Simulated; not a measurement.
**HgSb$_{2}$O$_{6}$: input and output**

The input, for the program (plane waves, PAW):

```yaml
crystal:
  lattice:
    - [5.106581, 0.0, 0.0]
    - [-2.55329, 4.422432, 0.0]
    - [0.0, 0.0, 5.248822]
  atoms:
    - { symbol: Hg, position: [0.0, 0.0, 0.0] }
    - { symbol: Sb, position: [0.3333, 0.6667, 0.5] }
    - { symbol: Sb, position: [0.6667, 0.3333, 0.5] }
    - { symbol: O, position: [0.38, 0.0, 0.2955] }
    - { symbol: O, position: [0.0, 0.38, 0.2955] }
    - { symbol: O, position: [0.62, 0.62, 0.2955] }
    - { symbol: O, position: [0.0, 0.62, 0.7045] }
    - { symbol: O, position: [0.62, 0.0, 0.7045] }
    - { symbol: O, position: [0.38, 0.38, 0.7045] }
  symmetry: { tolerance: 0.0003 }
kpoints:
  mp_grid: { grid: [6, 6, 5], shift: [0, 0, 0] }
  band_path:
    path:
      - [0.0, 0.0, 0.0]
      - [0.5, 2.3e-07, 0.0]
      - [0.33333333, 0.33333356, 0.0]
      - [0.0, 0.0, 0.0]
      - [0.0, 0.0, 0.5]
      - [0.5, 2.3e-07, 0.5]
      - [0.33333333, 0.33333356, 0.5]
      - [0.0, 0.0, 0.5]
      - [0.5, 2.3e-07, 0.5]
      - [0.5, 2.3e-07, 0.0]
      - [0.33333333, 0.33333356, 0.5]
    npoints: 6
magnetization:
  spin_polarized: false
scf:
  occupations: { method: fermi_dirac, width: 0.1248 }
  lower_state_search: "off"
  max_iter: 200
hamiltonian:
  pseudopotentials: { kind: paw }
  xc: pbe
basis:
  ecutwfc: 420
  fft_grid_basis: typed
output:
  forces: true
  stress: true
  eigenvalues: true
  bader: true
  populations: true
  elf: true
  write_potential: true
  volumetric_format: npy
  dos:
    e_range: [-12, 8]
    de: 0.05
    projected: { site_lists: { Hg: [Hg], O: [O], Sb: [Sb] } }
checkpoint:
  read: saved_state
```

The saved state is an earlier solution for the same cell, perhaps on another mesh. 

Excerpt of what it printed:

```
SCF iter   1: F=—  Δρ=8.09e-4  dr2=4.17e-4
SCF iter   2: F=—  Δρ=4.06e-4  dr2=1.09e-4
SCF iter   3: F=—  Δρ=6.38e-5  dr2=7.28e-6
SCF iter   4: F=—  Δρ=2.93e-5  dr2=6.85e-7
SCF iter   5: F=—  Δρ=1.45e-5  dr2=2.11e-7
SCF iter   6: F=-30180.7786 eV  Δρ=2.99e-6  dr2=8.17e-9
Free energy (F): -30180.7786 eV
Harris-Foulkes:  -30180.7786 eV  (|F-HF|=3.17e-8)
Internal energy: -30180.7775 eV  (E = F + TS)
E sigma→0 (E₀):  -30180.7780 eV
Entropy (-TS):   -0.0011 eV (-0.121 meV/atom)
Fermi energy:    9.1634 eV
--- Per-component energies (eV) ---
  E_band       = -784.7273
  E_kinetic    = 2090.4545
  E_local      = -8516.3677  (includes V_loc(G=0)·N_el)
  E_nonlocal   = 1115.1203
  E_hartree    = 3615.7676
  E_xc         = -940.0441
  E_vxc        = -1020.7426  (∫ρ·V_xc dr)
  E_paw        = -20069.7665  (= ΣΔE_a)
  E_vpaw       = -1684.7428  (= ΣTr[D̂ρ^β])
  E_aug_tail   = 0.0155  (compensation charges beyond the density's cutoff)
  E_ewald      = -7475.9571
  E_smearing   = -0.0011  (= −TS)
--- Forces (eV/Å), atoms counted from 1 ---
  atom   1  Hg     0.0000     0.0000     0.0000
  atom   2  Sb     0.0000     0.0000     0.0000
  atom   3  Sb     0.0000     0.0000     0.0000
  atom   4  O     -1.4828     0.0000    -2.1690
  atom   5  O      0.7414    -1.2842    -2.1690
  atom   6  O      0.7414     1.2842    -2.1690
  atom   7  O     -0.7414     1.2842     2.1690
  atom   8  O      1.4828     0.0000     2.1690
  atom   9  O     -0.7414    -1.2842     2.1690
--- Stress (GPa, compression-positive) ---
       25.8891       0.0000       0.0000
        0.0000      25.8891       0.0000
        0.0000       0.0000      15.2555
  P = ⅓ Tr σ = 22.3446 GPa (223.446 kbar)
--- Löwdin populations: 9 sites ---
  site symbol       q [e]
     0     Hg     18.6413
     1     Sb     12.6576
     2     Sb     12.6576
     3      O      6.9097
     4      O      6.9097
     5      O      6.9097
     6      O      6.9097
     7      O      6.9097
     8      O      6.9097
  spilling = 0.0068 (of n_electrons = 86.0000)
```

Absolute energies hang on the potentials; compare differences alone.

Origin: a known structure type with other elements, at an estimated volume, so it need not be a known compound. Caveats: atoms or cell far from equilibrium.

Run time: the run behind this (9 atoms in its input) took 92 s (wall time) on one thread (processor not recorded). The program was a development build.
